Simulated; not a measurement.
**GaCo: competing structures**

All numbers below come from DFT PBE, scalar-relativistic, plane waves, PAW. Settings: cutoff 420 eV, Γ-centred meshes spaced at most about 0.3 Å⁻¹, and about 0.25 Å⁻¹ or finer for metals (2π included), Gaussian smearing. Spin is collinear in cells that carry moments; the others ran without spin or lost their moments.

Energies over the elements count from the elements' standard structures at the same level, with no fitted energy shifts.

All energies are static (0 K, no zero-point motion). Larger cells and other orderings weren't all tried, so the list isn't exhaustive. A magnetic state wasn't ruled out in cells without spin, among them Pm-3m, P6_3/mmc at 14.0 Å³/atom, Fm-3m. Another magnetic order may lie lower.

Invented guesses and database cells were relaxed alike, and ends that match in structure, energy and magnetic state were merged. ΔE counts from the first row. Coordination counts all near atoms (those within 1.25 times the shortest distance at each site; a plus sign parts nearer from farther groups). The ends were matched against large subsets of the Crystallography Open Database and the Materials Project, so a missing match doesn't prove that a structure is unreported.

```csv
#,reached from,type and space group,atoms,Å³/atom,coordination,ΔE (meV/atom),gap on mesh (eV),moments,in databases,checks
1,a cell as deposited in COD,"caesium chloride, Pm-3m (No. 221)",2,12.0,"Ga 8+6, Co 8+6",0,0.00,none,COD,no imaginary mode at Γ (other wave vectors untested)
2,NdTm type (P-6m2),P-6m2 (No. 187),2,12.6,"Ga 6+6, Co 6+6",116,0.00,"parallel, 0.8 μB",no match,-
3,CrSb type (P6_3/mmc),"nickel arsenide, P6_3/mmc (No. 194)",4,14.5,"Ga 6, Co 8",314,0.00,"parallel, 0.8 μB",no match,-
4,NaTl (B32) type (Fd-3m),"NaTl (B32), Fd-3m (No. 227)",4,12.6,"Ga 8+6, Co 8+6",340,0.00,"parallel, 1.1 μB",no match,-
5,nickel arsenide type (P6_3/mmc),"nickel arsenide, P6_3/mmc (No. 194)",4,14.0,"Ga 6+2, Co 6",444,0.00,none,no match,-
6,rock salt type (Fm-3m),"rock salt, Fm-3m (No. 225)",2,13.8,"Ga 6, Co 6",496,0.00,none,no match,-
7,random cell,P6/mmm (No. 191),2,14.6,"Ga 8, Co 8",741,0.00,"parallel, 1.5 μB",no match,-
```

The lowest: Space group Pm-3m (No. 221), cubic, a = 2.881 Å. Ga is surrounded by 8 Co at 2.50 Å and 6 Ga at 2.88 Å; around Co lie 8 Ga at 2.50 Å and 6 Co at 2.88 Å. Its energy over the elements is −0.25 eV/atom. It is a structure that the Crystallography Open Database (COD) lists.

```
CELL_PARAMETERS angstrom
2.88142 0.00000 0.00000
0.00000 2.88142 0.00000
0.00000 0.00000 2.88142
ATOMIC_POSITIONS crystal
Ga 0.50000 0.50000 0.50000
Co 0.00000 0.00000 0.00000
```

The second: Space group P-6m2 (No. 187), hexagonal, a = 2.777 Å, c = 3.787 Å. Ga has 6 Co at 2.48 Å and 6 Ga at 2.78 Å; around Co lie 6 Ga at 2.48 Å and 6 Co at 2.78 Å. Counting all near atoms, the first has Ga 8+6, Co 8+6 and the second has Ga 6+6, Co 6+6. Shaken at random and relaxed again, row 6 falls into row 1, 0.50 eV/atom lower, so it is a saddle point or a shallow minimum. Cells without such a test can be saddle points. Some candidate types were left out of the draw beforehand, so a known form may be missing.
